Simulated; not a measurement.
## RbCl: levels along high-symmetry lines

```
CELL_PARAMETERS angstrom
0.00000 3.34896 3.34896
3.34896 0.00000 3.34896
3.34896 3.34896 0.00000
ATOMIC_POSITIONS crystal
Rb 0.00000 0.00000 0.00000
Cl 0.50000 0.50000 0.50000
```

Atom numbers follow the list: Rb1, Cl2.

Conventional cell: a = 6.698 Å, b = 6.698 Å, c = 6.698 Å, α = 90.00°, β = 90.00°, γ = 90.00°. Around Rb (atom 1) lie 6 Cl at 3.35 Å. Cl (atom 2) is surrounded by 6 Rb at 3.35 Å.

The structure comes from a relaxation in the same program, started in the rocksalt type, and has space group Fm-3m. Whether it is a known phase or the ground state wasn't checked.

All numbers below come from an electronic-structure code, DFT, r2SCAN, all-electron LAPW, scalar-relativistic.

Numerical set-up: a Γ-centred 10×10×10 k mesh, Fermi–Dirac smearing of 0.05 eV, basis error target 1 meV/atom, no spin polarisation.

Points in fractions of the reciprocal vectors of this cell: Γ (0, 0, 0), X (0.5, 0, 0.5), U (0.625, 0.25, 0.625), K (0.375, 0.375, 0.75), L (0.5, 0.5, 0.5), W (0.5, 0.25, 0.75). The path joins them by straight lines in the order Γ–X–U–K–Γ–L–W–X; legs that retrace an earlier one aren't tabulated. Energies are in eV from the top of the valence band.

(1) List the levels at K between -5 and 5 eV.

(2) List the levels at U between -5 and 5 eV.

(3) List the levels at L between -5 and 5 eV.

(4) What is the band gap?

Answers

(1) -0.37, -0.28, -0.20.

(2) -0.37, -0.28, -0.20.

(3) -0.77, -0.29 (×2).

(4) 5.43 eV, direct at Γ.

The run behind this (2 atoms in its input) needed 11 s on one thread (processor not recorded). The program was a development build.
